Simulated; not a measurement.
Computed with DFT PBE, scalar-relativistic, plane waves, PAW. All cells share a 420 eV cutoff and Γ-centred k meshes spaced at most about 0.3 Å⁻¹ (about 0.25 or finer for metals, 2π included). No spin polarisation.

All energies are static (0 K, no zero-point motion).

Two relaxed structures of SiC₄:

1.

```yaml
crystal:
  lattice:
    - [2.46991, 0.00000, 0.00000]
    - [-1.23495, 2.13900, 0.00000]
    - [0.00000, 0.00000, 26.71631]
  atoms:
    - { symbol: Si, position: [0.33333, 0.66667, 0.75000] }
    - { symbol: Si, position: [0.66667, 0.33333, 0.25000] }
    - { symbol: C, position: [0.33333, 0.66667, 0.91763] }
    - { symbol: C, position: [0.33333, 0.66667, 0.08237] }
    - { symbol: C, position: [0.33333, 0.66667, 0.41763] }
    - { symbol: C, position: [0.33333, 0.66667, 0.58237] }
    - { symbol: C, position: [0.66667, 0.33333, 0.58237] }
    - { symbol: C, position: [0.66667, 0.33333, 0.91763] }
    - { symbol: C, position: [0.66667, 0.33333, 0.08237] }
    - { symbol: C, position: [0.66667, 0.33333, 0.41763] }
```

2.

```yaml
crystal:
  lattice:
    - [2.46992, 0.00000, 0.00000]
    - [-1.23496, 2.13901, 0.00000]
    - [0.00000, 0.00000, 26.65492]
  atoms:
    - { symbol: Si, position: [0.66667, 0.33333, 0.16749] }
    - { symbol: Si, position: [0.33333, 0.66667, 0.83251] }
    - { symbol: C, position: [0.66667, 0.33333, 0.00000] }
    - { symbol: C, position: [0.66667, 0.33333, 0.33523] }
    - { symbol: C, position: [0.66667, 0.33333, 0.50000] }
    - { symbol: C, position: [0.66667, 0.33333, 0.66476] }
    - { symbol: C, position: [0.33333, 0.66667, 0.00000] }
    - { symbol: C, position: [0.33333, 0.66667, 0.33524] }
    - { symbol: C, position: [0.33333, 0.66667, 0.50000] }
    - { symbol: C, position: [0.33333, 0.66667, 0.66477] }
```

Problem. Which is lower in energy, and by how much?

Solution. They are level within the accuracy (under 1 meV/atom apart). Cell 1 has space group P6_3/mmc (No. 194), 14.1 Å³/atom and no gap on its mesh; cell 2 has space group P-3m1 (No. 164), 14.1 Å³/atom and no gap. Counting C atoms around Si (those within 1.25 times the shortest such distance or 1.15 times the sum of covalent radii, 1.27 where that leaves under three; the shortest distance is added where it exceeds 1.18 times the sum of covalent radii), cell 1 and cell 2 both have Si 26 from 4.5 Å. Cell 1 and cell 2 both hold Si–Si nets and C–C nets. Even the lower one lies +0.19 eV/atom against the reference forms of the elements (uncorrected), so neither is stable at this level. Both come from invented guesses.

The k mesh leaves some 4 meV/atom of noise in the energy of each metallic cell. No dispersion correction is applied, so the spacing and binding between layers, chains or molecules are poorly described (P6_3/mmc, P-3m1), and this can change margins and order among such cells. Cells relaxed within their symmetry can be saddle points.
